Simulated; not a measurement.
**Two self-consistent states of CoCl2, rutile type**

Aim: solve CoCl2, rutile type (a structure type of another compound, with these elements put in) from each of its saved states, at one geometry and mesh, and see which is lowest and how they differ.

All numbers below are computed with an electronic-structure code (DFT, PBE, with U_eff = 4.83 eV on Co d, plane waves, PAW).

## Step 1: The cell

It takes space group P4_2/mnm (No. 136, tetragonal). The conventional cell has a = 5.815 Å, b = 5.815 Å, c = 3.822 Å, α = 90.00°, β = 90.00°, γ = 90.00°. Co (site symmetry mmm) has 6 Cl at 2.50 Å as nearest neighbours. Cl (site symmetry m2m) is surrounded by 3 Co at 2.50 Å.

The coordinates stand in the input below.

The states: A, Co1 up, Co2 up (collinear spin); B, Co1 up, Co2 down (collinear spin). Each run reads its own saved solution as saved_state.

## Step 2: State A: the run

Contents of input.yaml:

```yaml
crystal:
  lattice:
    - [5.81477857, 0.0, 0.0]
    - [0.0, 5.81477857, 0.0]
    - [0.0, 0.0, 3.82235444]
  atoms:
    - { symbol: Co, position: [0.0, 0.0, 0.0], spin: 3.0 }
    - { symbol: Co, position: [0.5, 0.5, 0.5], spin: 3.0 }
    - { symbol: Cl, position: [0.304, 0.304, 0.0] }
    - { symbol: Cl, position: [0.696, 0.696, 0.0] }
    - { symbol: Cl, position: [0.804, 0.196, 0.5] }
    - { symbol: Cl, position: [0.196, 0.804, 0.5] }
kpoints:
  mp_grid: { grid: [4, 4, 6], shift: [0, 0, 0] }
magnetization:
  spin_polarized: true
scf:
  occupations: { method: fermi_dirac }
  lower_state_search: "off"
  max_iter: 200
hamiltonian:
  pseudopotentials: { kind: paw }
  xc: pbe
  hubbard:
    projectors: all-electron-ortho-atomic
    sites: [{ species: Co, l: d, u_eff: 4.83 }]
basis:
  ecutwfc: 420
  fft_grid_basis: typed
output:
  forces: true
  stress: true
  eigenvalues: true
  bader: true
  populations: true
  elf: true
  write_potential: true
  volumetric_format: npy
  dos:
    e_range: [-12, 8]
    de: 0.05
    projected: { site_lists: { Cl: [Cl], Co: [Co] } }
checkpoint:
  read: saved_state
```

Output, cut to the lines that bear on the results:

```text
Warning: checkpoint.read: basis.xc_grid differs: saved 1, current 2 (points along each axis for each point of the dense box; where the key is left out runs that use forces, runs that use the stress, dielectric runs by a finite field, finite-displacement phonons, runs of [...]
Warning: RAYON_NUM_THREADS=1 ignored (pool sized by the plan → 1); use --threads N
Co: projections on atomic orbitals take those of the free atom [Ne] 3s2 3p6 3d7 4s2, of charge +0.00 (hamiltonian.pseudopotentials.projection_atoms); the dataset's partial waves leave at most 1.4e-6 of an orbital's norm unspanned inside its sphere
Cl: projections on atomic orbitals take those of the free atom [Ne] 3s2 3p5, of charge +0.00 (hamiltonian.pseudopotentials.projection_atoms); the dataset's partial waves leave at most 2.1e-7 of an orbital's norm unspanned inside its sphere
[...]
Pseudopotentials: kind: paw
Pseudopotential: Co, paw, valence charge 17, recommended cutoff 420 eV (normal), Co.paw
Pseudopotential: Cl, paw, valence charge 7, recommended cutoff 420 eV (normal), Cl.paw
Functional definition: PBE
[...]
Crystal: 6 atoms, lattice volume = 129.240 Å³
Basis set: ecut = 420 eV, 2553 PW (Γ), exchange–correlation on 80×80×54 points (8 copies of the dense FFT grid, shifted against one another)
Bands: 41, of which v1, the nominal top of the filled ones, is band 31 counted from 1 (30 counted from 0)
Symmetry: 16 space group operations
Space group: P42/mnm (ITA 136), of the structure as read, at distance tolerance 5.1e-5 Å
[...]
Per-site moments (μB) at R_I (Å): [(2.7129861779850555, 1.03120667497266), (2.7129861779850555, 1.03120667497266), (0.08451360234385692, 1.03120667497266), (0.0845136023438571, 1.0312066749726603), (0.08451360234385731, 1.03120667497266), (0.08451360234385731, 1.03120667497266)]
Free energy (F): -14571.569197 eV
[...]
E sigma→0 (E₀):  -14571.569196 eV
Entropy (-TS):   -0.000001 eV (-0.000 meV/atom)
Fermi energy:    5.400586 eV
[...]
--- Forces (eV/Å), atoms counted from 1 ---
  atom   1  Co     0.00000000    -0.00000000    -0.00000000
  atom   2  Co    -0.00000000    -0.00000000    -0.00000000
  atom   3  Cl     0.07603453     0.07603453     0.00000000
  atom   4  Cl    -0.07603453    -0.07603453    -0.00000000
  atom   5  Cl     0.07603453    -0.07603453     0.00000000
  atom   6  Cl    -0.07603453     0.07603453    -0.00000000
[...]
--- Stress (GPa, compression-positive) ---
       -0.238471       0.000000       0.000000
        0.000000      -0.238471       0.000000
        0.000000       0.000000      -1.770265
  P = ⅓ Tr σ = -0.7491 GPa (-7.491 kbar)
--- Band table (eV; the first three rows and the last of 48) ---
[...]
Occupation matrices written to <dir>
--- Löwdin populations: 6 sites ---
  site symbol       q [e]    m [muB]
     0     Co     15.8010     2.7498
     1     Co     15.8010     2.7498
     2     Cl      7.5266     0.1199
     3     Cl      7.5266     0.1199
     4     Cl      7.5266     0.1199
     5     Cl      7.5266     0.1199
  spilling = 0.004706 (of n_electrons = 62.000000)
--- Bader charges: 6 sites ---
  site symbol  charge [e]  shift [e]    m [muB]
     0     Co      1.2458     0.0054     2.7646
     1     Co      1.2459     0.0054     2.7646
     2     Cl     -0.6229     0.0027     0.1177
     3     Cl     -0.6229     0.0027     0.1177
     4     Cl     -0.6229     0.0027     0.1177
     5     Cl     -0.6229     0.0027     0.1177
  estimated error of the sums over rays = 1.8e-4 e
```

It took 50 s on 1 thread of an Arm CPU, shared host; peak memory 0.52 GiB.

## Step 3: What state A looks like

Counts of states in windows (eV from the Fermi level; tetrahedra), total and projected:

| from | to | total | up | down | Cl p | Co s | Co d |
| --- | --- | --- | --- | --- | --- | --- | --- |
| -8.0 | -7.0 | 2.88 | 2.88 | 0.00 | 0.37 | 0.02 | 2.48 |
| -7.0 | -6.0 | 4.34 | 4.24 | 0.10 | 0.57 | 0.07 | 3.64 |
| -6.0 | -5.0 | 5.54 | 3.72 | 1.82 | 1.89 | 0.32 | 3.27 |
| -5.0 | -4.0 | 5.64 | 1.70 | 3.94 | 2.74 | 0.22 | 2.58 |
| -4.0 | -3.0 | 7.45 | 3.09 | 4.36 | 5.92 | 0.09 | 1.28 |
| -3.0 | -2.0 | 7.38 | 3.55 | 3.83 | 6.39 | 0.04 | 0.86 |
| -2.0 | -1.0 | 4.75 | 2.81 | 1.95 | 4.44 | 0.01 | 0.29 |
| -1.0 | 0.0 | 0.00 | 0.00 | 0.00 | 0.00 | 0.00 | 0.00 |
| 0.0 | 1.0 | 0.00 | 0.00 | 0.00 | 0.00 | 0.00 | 0.00 |
| 1.0 | 2.0 | 3.77 | 0.00 | 3.77 | 0.16 | 0.03 | 3.52 |
| 2.0 | 3.0 | 2.24 | 0.02 | 2.22 | 0.32 | 0.03 | 1.83 |
| 3.0 | 4.0 | 0.40 | 0.32 | 0.08 | 0.06 | 0.24 | 0.00 |
| 4.0 | 5.0 | 2.25 | 1.44 | 0.81 | 0.44 | 1.29 | 0.02 |

On the mesh the valence top lies at -1.32 eV and the conduction bottom at 1.31 eV on this scale.

By element, from the tables in the log (a charge is positive for electrons lost):

| element | atoms | Bader charge (e) | Bader volume (Å³) | Löwdin charge (e) | Bader moment, size (μB) |
| --- | --- | --- | --- | --- | --- |
| Co | 2 | +1.25 | 11.7 | +1.20 | 2.76 |
| Cl | 4 | -0.62 | 26.5 | -0.53 | 0.12 |

The Löwdin projection spills 0.5 % of the electrons and depends on the orbitals chosen; where it disagrees with Bader's partition, neither is an observable.

Occupation eigenvalues of the Hubbard shells:

| atom | shell | spin | eigenvalues |
| --- | --- | --- | --- |
| Co1 | d | up | 1.00 1.00 1.00 1.00 1.00 |
| Co1 | d | down | 0.03 0.11 0.12 0.99 0.99 |
| Co2 | d | up | 1.00 1.00 1.00 1.00 1.00 |
| Co2 | d | down | 0.03 0.11 0.12 0.99 0.99 |

The main site moments: Co1 up, Co2 up.

## Step 4: State B: the run

Changes to input.yaml since step 2:

```diff
@@ -7,3 +7,3 @@
     - { symbol: Co, position: [0.0, 0.0, 0.0], spin: 3.0 }
-    - { symbol: Co, position: [0.5, 0.5, 0.5], spin: 3.0 }
+    - { symbol: Co, position: [0.5, 0.5, 0.5], spin: -3.0 }
     - { symbol: Cl, position: [0.304, 0.304, 0.0] }
@@ -14,2 +14,16 @@
   mp_grid: { grid: [4, 4, 6], shift: [0, 0, 0] }
+  band_path:
+    path:
+      - [0.0, 0.0, 0.0]
+      - [0.0, 0.5, 0.0]
+      - [0.5, 0.5, 0.0]
+      - [0.0, 0.0, 0.0]
+      - [0.0, 0.0, 0.5]
+      - [0.0, 0.5, 0.5]
+      - [0.5, 0.5, 0.5]
+      - [0.0, 0.0, 0.5]
+      - [0.0, 0.5, 0.0]
+      - [0.0, 0.5, 0.5]
+      - [0.5, 0.5, 0.0]
+    npoints: 6
 magnetization:
```

Output, cut to the lines that bear on the results:

```text
Warning: checkpoint.read: basis.xc_grid differs: saved 1, current 2 (points along each axis for each point of the dense box; where the key is left out runs that use forces, runs that use the stress, dielectric runs by a finite field, finite-displacement phonons, runs of [...]
Warning: RAYON_NUM_THREADS=1 ignored (pool sized by the plan → 1); use --threads N
Co: projections on atomic orbitals take those of the free atom [Ne] 3s2 3p6 3d7 4s2, of charge +0.00 (hamiltonian.pseudopotentials.projection_atoms); the dataset's partial waves leave at most 1.4e-6 of an orbital's norm unspanned inside its sphere
Cl: projections on atomic orbitals take those of the free atom [Ne] 3s2 3p5, of charge +0.00 (hamiltonian.pseudopotentials.projection_atoms); the dataset's partial waves leave at most 2.1e-7 of an orbital's norm unspanned inside its sphere
[...]
Pseudopotentials: kind: paw
Pseudopotential: Co, paw, valence charge 17, recommended cutoff 420 eV (normal), Co.paw
[...]
  atom   4  Cl    -0.07567660    -0.07567660    -0.00000000
  atom   5  Cl     0.07566709    -0.07566709     0.00000000
  atom   6  Cl    -0.07566709     0.07566709    -0.00000000
[...]
--- Stress (GPa, compression-positive) ---
       -0.412665       0.000041       0.000000
        0.000041      -0.412665       0.000000
        0.000000       0.000000      -2.129808
  P = ⅓ Tr σ = -0.9850 GPa (-9.850 kbar)
--- Band table (eV; the first three rows and the last of 56) ---
[...]
Occupation matrices written to <dir>
--- Löwdin populations: 6 sites ---
  site symbol       q [e]    m [muB]
     0     Co     15.8120     2.7251
     1     Co     15.8120    -2.7251
     2     Cl      7.5217    -0.0356
     3     Cl      7.5217    -0.0356
     4     Cl      7.5217     0.0356
     5     Cl      7.5217     0.0356
  spilling = 0.004665 (of n_electrons = 62.000000)
--- Bader charges: 6 sites ---
  site symbol  charge [e]  shift [e]    m [muB]
     0     Co      1.2380     0.0054     2.7298
     1     Co      1.2380     0.0054    -2.7298
     2     Cl     -0.6190     0.0027    -0.0290
     3     Cl     -0.6190     0.0027    -0.0290
     4     Cl     -0.6190     0.0027     0.0290
     5     Cl     -0.6190     0.0027     0.0290
  estimated error of the sums over rays = 1.8e-4 e
```

Run time: 79 s. Hardware: 1 thread of an Arm CPU, shared host; peak memory 0.76 GiB.

## Step 5: State B: levels and charges

States per cell by energy window, from dos.tsv and pdos.tsv (tetrahedra; eV from the Fermi level):

| from | to | total | up | down | Cl p | Co s | Co d |
| --- | --- | --- | --- | --- | --- | --- | --- |
| -8.0 | -7.0 | 2.26 | 1.13 | 1.13 | 0.32 | 0.02 | 1.90 |
| -7.0 | -6.0 | 4.89 | 2.44 | 2.44 | 0.67 | 0.07 | 4.08 |
| -6.0 | -5.0 | 5.35 | 2.68 | 2.68 | 1.82 | 0.32 | 3.13 |
| -5.0 | -4.0 | 5.75 | 2.87 | 2.87 | 2.72 | 0.21 | 2.72 |
| -4.0 | -3.0 | 7.56 | 3.78 | 3.78 | 5.90 | 0.09 | 1.41 |
| -3.0 | -2.0 | 7.62 | 3.81 | 3.81 | 6.61 | 0.04 | 0.88 |
| -2.0 | -1.0 | 4.60 | 2.29 | 2.29 | 4.26 | 0.00 | 0.30 |
| -1.0 | 0.0 | 0.00 | 0.00 | 0.00 | 0.00 | 0.00 | 0.00 |
| 0.0 | 1.0 | 0.00 | 0.00 | 0.00 | 0.00 | 0.00 | 0.00 |
| 1.0 | 2.0 | 3.73 | 1.86 | 1.86 | 0.23 | 0.04 | 3.37 |
| 2.0 | 3.0 | 2.28 | 1.14 | 1.14 | 0.27 | 0.02 | 1.93 |
| 3.0 | 4.0 | 0.38 | 0.19 | 0.19 | 0.06 | 0.23 | 0.01 |
| 4.0 | 5.0 | 2.21 | 1.11 | 1.11 | 0.44 | 1.26 | 0.04 |

On the mesh the valence top lies at -1.40 eV and the conduction bottom at 1.49 eV on this scale.

Gathered by element (positive charge: electrons given up):

| element | atoms | Bader charge (e) | Bader volume (Å³) | Löwdin charge (e) | Bader moment, size (μB) |
| --- | --- | --- | --- | --- | --- |
| Co | 2 | +1.24 | 11.7 | +1.19 | 2.73 |
| Cl | 4 | -0.62 | 26.5 | -0.52 | 0.03 |

The Löwdin projection spills 0.5 % of the electrons and depends on the orbitals chosen; where it disagrees with Bader's partition, neither is an observable.

Eigenvalues of the corrected shells' occupation matrices:

| atom | shell | spin | eigenvalues |
| --- | --- | --- | --- |
| Co1 | d | up | 1.00 1.00 1.00 1.00 1.00 |
| Co1 | d | down | 0.03 0.12 0.12 0.99 1.00 |
| Co2 | d | up | 0.03 0.12 0.12 0.99 1.00 |
| Co2 | d | down | 1.00 1.00 1.00 1.00 1.00 |

The main site moments: Co1 up, Co2 down.

## Step 6: The states side by side

| state | free energy (meV/atom) | largest site moment (μB) | size of the net moment (μB/cell) | gap (eV) | pressure (GPa) | largest force (eV/Å) | SCF cycles |
| --- | --- | --- | --- | --- | --- | --- | --- |
| A | 7.9 | 2.76 | 6.00 | 2.64 | -0.7 | 0.11 | 7 |
| B | 0.0 | 2.73 | 0.00 | 2.90 | -1.0 | 0.11 | 13 |

**Reading.** State B lies lowest, 7.9 meV per atom under state A. Every run converged, so convergence alone does not show that a state is the lowest.

Limits of this run: gaps of Fe, Co and Ni magnets come out low on these datasets.
